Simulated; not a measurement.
Level of theory: DFT PBE, scalar-relativistic, plane waves, PAW. Settings: cutoff 420 eV, Γ-centred meshes spaced at most about 0.3 Å⁻¹, and about 0.25 Å⁻¹ or finer for metals (2π included), Gaussian smearing. No spin polarisation.

All energies are static (0 K, no zero-point motion).

Two forms of SbP3 were relaxed alike.

A. Space group Pm-3m (No. 221), cubic, a = 4.162 Å. Around Sb lie 12 P at 2.94 Å; P has 4 Sb at 2.94 Å and 8 P at 2.94 Å.

B. Space group Fm-3m (No. 225), cubic, a = 6.578 Å. Sb is surrounded by 8 P at 2.85 Å and 6 P at 3.29 Å; P on a site of symmetry m-3m has 8 P at 2.85 Å and 6 Sb at 3.29 Å; P on a site of symmetry -43m is surrounded by 4 P at 2.85 Å, 4 Sb at 2.85 Å and 6 P at 3.29 Å.

Question: Which form is favoured at zero pressure, and by what margin per atom?

Answer: B is lower, by 123 meV/atom. A has the Cu3Au (L1_2) type, space group Pm-3m (No. 221), 18.0 Å³/atom and no gap on its mesh; B has the BiF3 (D0_3) type, space group Fm-3m (No. 225), 17.8 Å³/atom and no gap. Counting P atoms around Sb (those within 1.25 times the shortest such distance or 1.15 times the sum of covalent radii; a plus sign parts nearer from farther groups; the shortest distance is added where it is long for a bond), A has Sb 12 from 2.9 Å and B has Sb 8+6. Even the lower one lies +0.67 eV/atom against the reference forms of the elements (uncorrected), so neither is stable at this level. Both come from invented guesses. The lowest form computed isn't among them: it has space group P31m (No. 157), 43.8 Å³/atom and lies 0.46 eV/atom below the best shown.

These runs have no spin–orbit coupling, which can matter for Sb. Cells relaxed within their symmetry can be saddle points. Some types were kept out of the candidates beforehand, so the set may lack a known form.
